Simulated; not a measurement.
**ZrSe₂ and its competing phases**

Computed with an electronic-structure code, DFT PBE, scalar-relativistic, plane waves, PAW. Settings: cutoff 420 eV, Γ-centred meshes spaced at most about 0.3 Å⁻¹ (2π included), Gaussian smearing. No spin polarisation.

The zero of energy is the elements' standard structures at the same level; no fitted shifts are applied.

Temperature and zero-point effects are left out. No dispersion correction is applied, so the spacing and binding between layers, chains or molecules are poorly described (P-3m1), and this can change margins and order among such cells. The reference form of Se is held partly by dispersion forces, which this level lacks.

The competitors are the elements and 5 reference phases of this chemical system (from databases or known types: Zr2Se, Zr2Se3, ZrSe, ZrSe2, ZrSe3), relaxed at the same level; other known phases may be missing.

The candidate was reached from: PrAs2 type. Only a and b repeat, and vacuum parts the sheet from its images along c.

```cif
data_structure
_symmetry_space_group_name_H-M 'P 1'
_symmetry_Int_Tables_number 1
_cell_length_a 3.7992
_cell_length_b 3.7992
_cell_length_c 30.1518
_cell_angle_alpha 90.000
_cell_angle_beta 90.000
_cell_angle_gamma 120.000
_cell_volume 376.89
loop_
_atom_site_label
_atom_site_type_symbol
_atom_site_fract_x
_atom_site_fract_y
_atom_site_fract_z
_atom_site_occupancy
Zr1 Zr 0.00000 0.00000 0.29849 1
Se1 Se 0.66667 0.33333 0.24601 1
Se2 Se 0.33333 0.66667 0.35097 1
```

**Question.** Is it stable, and against what?

**Answer.** Too close to call. Its formation energy is -1.356 eV/atom. The lowest competing phase at this composition is this:

```tsv
phase	space group	source	share of atoms	ΔE_f (eV/atom)
ZrSe2	P-3m1 (No. 164)	Materials Project	1.0000	-1.360
```

The candidate lies level with this phase within the noise. Checks: no imaginary mode on a 3×3×1 q mesh.
